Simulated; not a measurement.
Cu₄Ru: from a guess to a relaxed structure

Theory: DFT PBE, scalar-relativistic, plane waves, PAW. Cutoff 420 eV, Gaussian smearing, Γ-centred meshes. Cell and atoms relax first on a coarse mesh, the cell is then made exact in the group found at 0.06 to 0.08 Å, and last on a converged mesh; the steps can't lower the symmetry of their start. No spin polarisation.

This trial cell of Cu₄Ru was written down by chemical analogy (I4/mmm, No. 139). Its size is a guess.

```cif
data_structure
_symmetry_space_group_name_H-M 'I4/mmm'
_symmetry_Int_Tables_number 139
_cell_length_a 2.5910
_cell_length_b 2.5910
_cell_length_c 18.3200
_cell_angle_alpha 90.000
_cell_angle_beta 90.000
_cell_angle_gamma 90.000
_cell_volume 122.99
loop_
_atom_site_label
_atom_site_type_symbol
_atom_site_symmetry_multiplicity
_atom_site_Wyckoff_symbol
_atom_site_fract_x
_atom_site_fract_y
_atom_site_fract_z
_atom_site_occupancy
Cu1 Cu 4 e 0.50000 0.50000 0.30000 1
Cu2 Cu 4 e 0.00000 0.00000 0.40000 1
Ru1 Ru 2 a 0.00000 0.00000 0.00000 1
```

The zero of energy is the elements' standard structures at the same level; no fitted shifts are applied.

Problem. What does it relax into?

Solution. The symmetry stays I4/mmm (No. 139). The volume per atom grows by 0.8 %, from 12.3 to 12.4 Å³. The shortest distance goes from 2.59 Å (Cu–Ru, Cu–Cu and Ru–Ru) to 2.56 Å (Cu–Cu). Conventional cell: a = 2.577 Å, c = 18.662 Å. Cu on its first site has 12 Cu at 2.56–2.58 Å; around Cu on its second site lie 8 Cu at 2.57–2.58 Å and 4 Ru at 2.67 Å; Ru has 4 Ru at 2.58 Å and 8 Cu at 2.67 Å.

```cif
data_structure
_symmetry_space_group_name_H-M 'I4/mmm'
_symmetry_Int_Tables_number 139
_cell_length_a 2.5773
_cell_length_b 2.5773
_cell_length_c 18.6623
_cell_angle_alpha 90.000
_cell_angle_beta 90.000
_cell_angle_gamma 90.000
_cell_volume 123.97
loop_
_atom_site_label
_atom_site_type_symbol
_atom_site_symmetry_multiplicity
_atom_site_Wyckoff_symbol
_atom_site_fract_x
_atom_site_fract_y
_atom_site_fract_z
_atom_site_occupancy
Cu1 Cu 4 e 0.50000 0.50000 0.29799 1
Cu2 Cu 4 e 0.00000 0.00000 0.39519 1
Ru1 Ru 2 a 0.00000 0.00000 0.00000 1
```

Problem. Give its energy and gap.

Solution. The energy over the elements is +0.14 eV/atom and the gap on the 16×16×16 mesh of the 5-atom cell is 0 eV (a metal).

The separate elements lie lower, so it is unstable against them.

The last run used Gaussian smearing of 0.10 eV. A structure relaxed within its symmetry needn't be a true minimum. Another cell of the same search, in P-3m1, lies 80 meV/atom lower, so this cell isn't the stable form at this level.

Wall-clock times, where recorded: PBE single point (5 atoms), 81 s; PBE cell relaxation (3 runs, 5 to 15 atoms), 42 s to 5.8 min each. They ran on one thread of Arm Neoverse V2. Launch command: `dft run input.yaml --threads 1 --pin off --max-ram 2560MiB --backend cpu --events-out ev --progress --plain --runs-dir out`. This isn't a like-for-like benchmark. The hosts were shared, and the program was a development build.
